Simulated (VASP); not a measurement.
Here is a VASP 6.6.1 calculation.

File INCAR:

```
SYSTEM = VO
PREC = Accurate
ENCUT = 520
EDIFF = 1E-6
ISMEAR = 0
SIGMA = 0.05
LREAL = .False.
LASPH = .True.
NELM = 120
ALGO = Normal
ISIF = 2
LWAVE = .False.
LCHARG = .True.
ISPIN = 2
MAGMOM = 0.71 0
LORBIT = 11
LMAXMIX = 4
LDAU = .True.
LDAUTYPE = 2
LDAUL = 2 -1
LDAUU = 6 0
LDAUJ = 0 0
LDAUPRINT = 1
GGA = PS
LELF = .True.
LVHAR = .True.
NBANDS = 20
```

The input KPOINTS:

```
Automatic mesh
0
Gamma
  7 7 7
  0 0 0
```

File POSCAR:

```
VO
1.0
    0.0000000000      2.3928091500      2.3928091500
    2.3928091500      0.0000000000      2.3928091500
    2.3928091500      2.3928091500      0.0000000000
V O
1 1
Direct
    0.0000000000      0.0000000000      0.0000000000
    0.2500000000      0.2500000000      0.2500000000
```

Potentials or basis: VASP PAW PBE potentials, release 64 (V_sv, O).

Command:

```console
$ cat potpaw_PBE.64/V_sv/POTCAR potpaw_PBE.64/O/POTCAR > POTCAR
$ mpirun -np 1 vasp_std > vasp.out
```

Question: Predict the site moments.

Answer: V +2.51; O -0.01 μB.

Question: Estimate the band gap on the k mesh.

Answer: None (metal or under the smearing width).

Question: Estimate the pressure.

Answer: -5.0 GPa.

Eigenvalues of the final occupation matrices:
```csv
site,spin,trace,eigenvalues
site 1 d,1,2.68,0.28 0.28 0.28 0.92 0.92
site 1 d,2,0.23,0.02 0.02 0.06 0.06 0.06
```

Caveat: the PAW data sets were made with another functional, which shifts forces and pressure a little. The state reached can hang on the start; a lower one may exist.

Timing: the PBEsol+U single point behind this (2 atoms in its input) needed 41 s of wall time on one MPI rank of Intel Xeon Platinum 8375C (Ice Lake). The host was shared, so the time is rough.
